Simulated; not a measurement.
This is a relaxation of cell and atoms with the program on tetradymite Bi2Se2Te; the level of theory is PBE-D3(BJ). It starts from a guessed cell.

```yaml
crystal:
  lattice:
    - [1.9715927, 1.1382995761, 9.200622788]
    - [-1.9715927, 1.1382995761, 9.200622788]
    - [0.0, -2.2765991522, 9.200622788]
  atoms:
    - { symbol: Bi, position: [0.4, 0.4, 0.4] }
    - { symbol: Bi, position: [0.6, 0.6, 0.6] }
    - { symbol: Se, position: [0.21, 0.21, 0.21] }
    - { symbol: Se, position: [0.79, 0.79, 0.79] }
    - { symbol: Te, position: [0.0, 0.0, 0.0] }
kpoints:
  mp_grid: { grid: [8, 8, 8] }
hamiltonian:
  xc: pbe
  dispersion: d3bj
scf:
  occupations: { method: fermi_dirac, width: 0.02 }
relax:
  f_tol: 0.005
  cell: {}
output:
  write_density: true
  write_potential: true
  elf: true
  volumetric_format: npy
```

The trajectory has 6 recorded frames, each with fractional positions and then forces in eV/Å along x, y and z. The last, and any step after a large change of cell, is solved on a basis re-selected at its cell; pressure is positive in compression.

Step 1: energy 0.0 meV/atom from step 1, largest force component 1.684 eV/Å, pressure +17.93 GPa; a = 9.478 Å, b = 9.478 Å, c = 9.478 Å, α = 24.01°, β = 24.01°, γ = 24.01°
```
Bi 0.4000 0.4000 0.4000     0.000   0.000   1.684
Bi 0.6000 0.6000 0.6000     0.000   0.000  -1.684
Se 0.2100 0.2100 0.2100     0.000   0.000  -0.901
Se 0.7900 0.7900 0.7900     0.000   0.000   0.901
Te 0.0000 0.0000 0.0000     0.000   0.000   0.000
```

Step 2: energy -282.8 meV/atom from step 1, largest force component 0.112 eV/Å, pressure +2.75 GPa; a = 9.940 Å, b = 9.940 Å, c = 9.940 Å, α = 23.99°, β = 23.99°, γ = 23.99°
```
Bi 0.4059 0.4059 0.4059     0.000   0.000   0.038
Bi 0.5941 0.5941 0.5941     0.000   0.000  -0.038
Se 0.2072 0.2072 0.2072     0.000   0.000  -0.112
Se 0.7928 0.7928 0.7928     0.000   0.000   0.112
Te 0.0000 0.0000 0.0000     0.000   0.000   0.000
```

Step 3: energy -294.1 meV/atom from step 1, largest force component 0.080 eV/Å, pressure +0.63 GPa; a = 9.919 Å, b = 9.919 Å, c = 9.919 Å, α = 24.59°, β = 24.59°, γ = 24.59°
```
Bi 0.4054 0.4054 0.4054     0.000   0.000   0.080
Bi 0.5946 0.5946 0.5946     0.000   0.000  -0.080
Se 0.2087 0.2087 0.2087     0.000   0.000  -0.073
Se 0.7913 0.7913 0.7913     0.000   0.000   0.073
Te 0.0000 0.0000 0.0000     0.000   0.000   0.000
```

Step 4: energy -295.1 meV/atom from step 1, largest force component 0.031 eV/Å, pressure +0.05 GPa; a = 9.964 Å, b = 9.964 Å, c = 9.964 Å, α = 24.51°, β = 24.51°, γ = 24.51°
```
Bi 0.4059 0.4059 0.4059     0.000   0.000   0.031
Bi 0.5941 0.5941 0.5941     0.000   0.000  -0.031
Se 0.2082 0.2082 0.2082     0.000   0.000  -0.003
Se 0.7918 0.7918 0.7918     0.000   0.000   0.003
Te 0.0000 0.0000 0.0000     0.000   0.000   0.000
```

Step 5: energy -295.1 meV/atom from step 1, largest force component 0.005 eV/Å, pressure -0.01 GPa; a = 9.960 Å, b = 9.960 Å, c = 9.960 Å, α = 24.53°, β = 24.53°, γ = 24.53°
```
Bi 0.4061 0.4061 0.4061     0.000   0.000   0.000
Bi 0.5939 0.5939 0.5939     0.000   0.000   0.000
Se 0.2081 0.2081 0.2081     0.000   0.000  -0.005
Se 0.7919 0.7919 0.7919     0.000   0.000   0.005
Te 0.0000 0.0000 0.0000     0.000   0.000   0.000
```

Step 6: energy -295.9 meV/atom from step 1, largest force component 0.004 eV/Å, pressure 0.00 GPa; a = 9.960 Å, b = 9.960 Å, c = 9.960 Å, α = 24.53°, β = 24.53°, γ = 24.53°
```
Bi 0.4061 0.4061 0.4061     0.000   0.000   0.000
Bi 0.5939 0.5939 0.5939     0.000   0.000   0.000
Se 0.2081 0.2081 0.2081     0.000   0.000  -0.004
Se 0.7919 0.7919 0.7919     0.000   0.000   0.004
Te 0.0000 0.0000 0.0000     0.000   0.000   0.000
```

In 5 steps the volume changed by +20.9 %; between the first SCF and the last, each on a basis chosen for its cell, the energy fell by 296 meV an atom. Final cell: space group R-3m (No. 166), trigonal; a = 4.232 Å, c = 28.967 Å in the conventional setting, 29.96 Å³ an atom. Bi has 3 Se at 2.88 Å and 3 Te at 3.23 Å; Se has 3 Bi at 2.88 Å; Te has 6 Bi at 3.23 Å.

Run as `dft run input.yaml --threads 4 --pin off --max-ram 7372MiB --backend cpu --events-out ev --progress --plain --runs-dir out`. It took 69 s on 4 threads of Arm Neoverse N1, on a shared host; peak host memory 0.75 GiB.

All values are calculated for a non-magnetic cell, which may be hypothetical.
